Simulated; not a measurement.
Consider a crystal of Ga3BAs4 in space group Pmn2_1 (No. 31), with Ga on 4b and 2a; B on 2a; As on 2a, 2a and 4b. This trial cell of Ga3BAs4 was written down by chemical analogy.

Method: DFT PBE, scalar-relativistic, plane waves, PAW. Cutoff 420 eV, Γ-centred mesh, Gaussian smearing, no spin polarisation.

Formation energies are uncorrected and refer to the elements' standard structures at the same level.

Q: Which cell and coordinates does it relax to?

A:

Space group Pmn2_1 (No. 31). a = 7.754 Å, b = 6.711 Å, c = 6.403 Å, α = 90.00°, β = 90.00°, γ = 90.00°
| atom | site | symmetry | x | y | z |
| --- | --- | --- | --- | --- | --- |
| Ga | 4b | 1 | 0.7476 | 0.6733 | 0.4998 |
| Ga | 2a | m.. | 0.5000 | 0.8470 | 0.9983 |
| B | 2a | m.. | 0.0000 | 0.8281 | 0.9974 |
| As | 2a | m.. | 0.5000 | 0.8770 | 0.3870 |
| As | 2a | m.. | 0.0000 | 0.8215 | 0.3289 |
| As | 4b | 1 | 0.2230 | 0.6795 | 0.8870 |

Ga on a site of symmetry 1 is surrounded by 4 As at 2.45–2.49 Å; Ga on a site of symmetry m has 4 As at 2.47–2.53 Å; around B lie 4 As at 2.10–2.12 Å; As on a site of symmetry m has 1 B at 2.10 Å and 3 Ga at 2.47–2.50 Å; 2 more sites not described. Another local minimum with the same sites may exist.

Q: And its energy and gap?

A: The formation energy is −0.200 eV/atom. The gap on the 6×6×6 mesh of the 16-atom cell is 0.59 eV. It lies below the elements, which doesn't yet make it stable against other compounds or structures.

The last run used Gaussian smearing of 0.02 eV. Kohn–Sham gaps at this level usually fall short of measured ones. The reference form of As is held partly by dispersion forces, which this level lacks. A structure relaxed within its symmetry needn't be a true minimum.

Cost: of two of the runs behind this (PBE cell relaxation; inputs of 16 atoms), the shorter needed 1.9 min of wall time and the longer 13 min, on one thread of Intel Xeon 6975P-C (Granite Rapids). Launch command: `dft run input.yaml --threads 1 --pin off --max-ram 2560MiB --backend cpu --events-out ev --progress --plain --runs-dir out`. The hosts were shared, so the times are rough. The program was a development build.
